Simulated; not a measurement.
Theory: DFT PBE, scalar-relativistic, plane waves, PAW. All cells share a 420 eV cutoff and Γ-centred k meshes spaced at most about 0.3 Å⁻¹ (about 0.25 or finer for metals, 2π included). No spin polarisation in the final relaxations.

All energies are static (0 K, no zero-point motion).

Two forms of Nb2SiN2 were relaxed alike.

A.

```yaml
crystal:
  lattice:
    - [3.17319, 0.00000, 0.00000]
    - [-1.58659, 2.74806, 0.00000]
    - [0.00000, 0.00000, 9.63396]
  atoms:
    - { symbol: Nb, position: [0.33333, 0.66667, 0.27219] }
    - { symbol: Nb, position: [0.66667, 0.33333, 0.72781] }
    - { symbol: Si, position: [0.00000, 0.00000, 0.50000] }
    - { symbol: N, position: [0.33333, 0.66667, 0.81048] }
    - { symbol: N, position: [0.66667, 0.33333, 0.18952] }
```

B.

```yaml
crystal:
  lattice:
    - [3.47296, 0.00000, 0.00000]
    - [-1.73648, 3.00767, 0.00000]
    - [0.00000, 0.00000, 6.51899]
  atoms:
    - { symbol: Nb, position: [0.33333, 0.66667, 0.29650] }
    - { symbol: Nb, position: [0.66667, 0.33333, 0.70350] }
    - { symbol: Si, position: [0.00000, 0.00000, 0.00000] }
    - { symbol: N, position: [0.33333, 0.66667, 0.63081] }
    - { symbol: N, position: [0.66667, 0.33333, 0.36919] }
```

Question: Which is lower in energy, and by how much?

Answer: B is lower, by 82 meV/atom. A has space group P-3m1 (No. 164), 16.8 Å³/atom and no gap on its mesh; B has space group P-3m1 (No. 164), 13.6 Å³/atom and no gap. The shortest distance is 2.00 Å (Nb–N) in A and 2.06 Å (Nb–N) in B. In A, Nb has 3 N at 2.00 Å and 3 Si at 2.86 Å; Si is surrounded by 6 Nb at 2.86 Å and 6 Si at 3.17 Å; around N lie 3 Nb at 2.00 Å. In B, around Nb lie 4 N at 2.06–2.18 Å and 3 Si at 2.79 Å; Si is surrounded by 6 Nb at 2.79 Å and 6 N at 3.13 Å; N has 4 Nb at 2.06–2.18 Å, 3 N at 2.63 Å and 3 Si at 3.13 Å. Both come from invented guesses.

No dispersion correction is applied, so the spacing and binding between layers, chains or molecules are poorly described (P-3m1 at 16.8 Å³/atom), and this can change margins and order among such cells. Cells relaxed within their symmetry can be saddle points.

Of two of the runs behind this (PBE cell relaxation; inputs of 5 atoms), the shorter took 26 s of wall time and the longer 43 s, on one thread of Arm Neoverse V2. Launch command: `dft run input.yaml --threads 1 --pin off --max-ram 2560MiB --backend cpu --events-out ev --progress --plain --runs-dir out`. The hosts were shared with other jobs. The program was a development build.
